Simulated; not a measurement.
**Is this Al₅GaSb₆ structure stable?**

It was reached by relaxing an invented guess, and it needn't be the stable form of this composition.

Theory: DFT PBE, scalar-relativistic, plane waves, PAW. Plane waves to 420 eV, a 6×6×2 mesh through Γ for the 12-atom cell and 0.02 eV Gaussian smearing; no spin polarisation.

```cif
data_structure
_symmetry_space_group_name_H-M 'P 1'
_symmetry_Int_Tables_number 1
_cell_length_a 4.4056
_cell_length_b 4.4056
_cell_length_c 18.6257
_cell_angle_alpha 90.000
_cell_angle_beta 90.000
_cell_angle_gamma 90.000
_cell_volume 361.50
loop_
_atom_site_label
_atom_site_type_symbol
_atom_site_fract_x
_atom_site_fract_y
_atom_site_fract_z
_atom_site_occupancy
Al1 Al 0.00000 0.00000 0.16685 1
Al2 Al 0.50000 0.50000 0.33376 1
Al3 Al 0.50000 0.50000 0.66624 1
Al4 Al 0.00000 0.00000 0.83315 1
Al5 Al 0.50000 0.50000 0.00000 1
Ga1 Ga 0.00000 0.00000 0.50000 1
Sb1 Sb 0.50000 0.00000 0.91659 1
Sb2 Sb 0.00000 0.50000 0.08341 1
Sb3 Sb 0.50000 0.00000 0.25029 1
Sb4 Sb 0.00000 0.50000 0.41690 1
Sb5 Sb 0.50000 0.00000 0.58310 1
Sb6 Sb 0.00000 0.50000 0.74971 1
```

Formation energies are uncorrected and refer to the elements' standard structures at the same level.

Q: These tests were run: energy against the elements; random kick, then relaxation without symmetry; phonons on a 2×2×1 q mesh; elastic tensor. What do they show?

A:

| test | result |
| --- | --- |
| energy against the elements | −0.168 eV/atom |
| random kick, then relaxation without symmetry | returns |
| phonons on a 2×2×1 q mesh | no imaginary mode on the mesh, but the interpolation dips to 12i cm⁻¹ between its points |
| elastic tensor | least eigenvalue 21 GPa |

It fails none of these tests outright. Whether a mixture of other phases lies lower isn't tested here. Undecided within the accuracy: phonons on a 2×2×1 q mesh.

These runs have no spin–orbit coupling, which can matter for Sb. The kick test ran on a coarse mesh. The run for the phonons used a 6×6×2 k mesh. The run for the elastic tensor used a 6×6×2 k mesh.

Wall-clock times, where recorded: PBE single point (12 atoms), 2.8 s; PBE cell relaxation (12 atoms), 21 s; PBE elastic-constant run (12 atoms), 12 min; PBE phonon run, 33 min. They ran on 4 threads of AMD EPYC 7R43 (Zen 3). Launch command: `dft run input.yaml --threads 4 --pin off --max-ram 8192MiB --backend cpu --events-out ev --progress --plain --runs-dir out`. Each time covers all that its run computed. The hosts were shared, so the times are rough. The program was a development build.
